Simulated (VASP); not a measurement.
Runs of VASP 6.6.1 on CaBeBC. It takes space group P3m1 (No. 156, trigonal). The conventional cell has a = 3.309 Å, b = 3.309 Å, c = 5.130 Å, α = 90.00°, β = 90.00°, γ = 120.00°. Ca (site symmetry 3m) is surrounded by 3 C at 2.59 Å and 3 B at 2.73 Å. Around Be (site symmetry 3m) lie 3 C at 1.99 Å and 3 B at 2.10 Å. Around B (site symmetry 3m) lie 1 C at 1.43 Å. Around C (site symmetry 3m) lie 1 B at 1.43 Å. The cell was built by a generator and needn't be a form met in nature.

```csv
potentials or basis,gap on the mesh (eV),pressure (GPa),relaxed volume (Å³/atom),largest force (eV/Å)
"VASP PAW PBE potentials, release 64 (Ca_sv, Be, B, C)",none,0.0,12.20,-
"VASP PAW PBE potentials, release 64 (Ca_sv, Be, B_s, C_s)",none,0.0,12.21,0.01
"VASP PAW PBE potentials, release 64 (Ca_pv, Be, B, C)",none,0.0,12.18,0.01
"VASP PAW PBE potentials, release 64 (Ca_sv, Be, B_h, C_h)",none,0.0,(b),-
"VASP PAW PBE potentials, release 64 (Ca_sv, Be_sv, B, C)",none,-0.1,12.22,0.01
"VASP PAW PBE potentials, release 54 (Ca_sv, Be, B, C)",none,0.0,12.20,-
"VASP PAW PBE potentials, release 64 (Ca_sv_GW, Be_sv_GW, B_GW, C_GW)",none,0.0,(a),0.01
"VASP PAW PBE potentials, release 54 (Ca_pv, Be, B, C)",none,0.0,12.18,0.01
"VASP PAW PBE potentials, release 64 (Ca_sv_GW, Be_GW, B_GW, C_GW)",none,0.0,12.16,0.01
```

Alike in all rows: task relaxation of cell and atoms; level PBE; no spin polarisation; cell relaxed; k mesh 7 × 7 × 4; cutoff (eV) 900; smearing fermi-dirac 0.05 eV.

Q: Estimate the missing entries.

A: (a) 12.14; (b) 12.19.

Caveats: the cutoff is under 1.25 times the usual one of these potentials, so pressure, stress and relaxed cells hold a basis-set (Pulay) error (some runs).

A gap of «none» marks a metal or a gap under the smearing width.

The runs don't all hold the same shells in valence.

Run times: 9 timed runs behind this (PBE cell relaxation; inputs of 4 atoms) needed 2.1 to 16 min of wall time each (median 4.8 min), on one MPI rank of AMD EPYC 9R45 (Zen 5). Launch command: `mpirun -np 1 vasp_std > vasp.out`. The hosts were shared with other jobs.
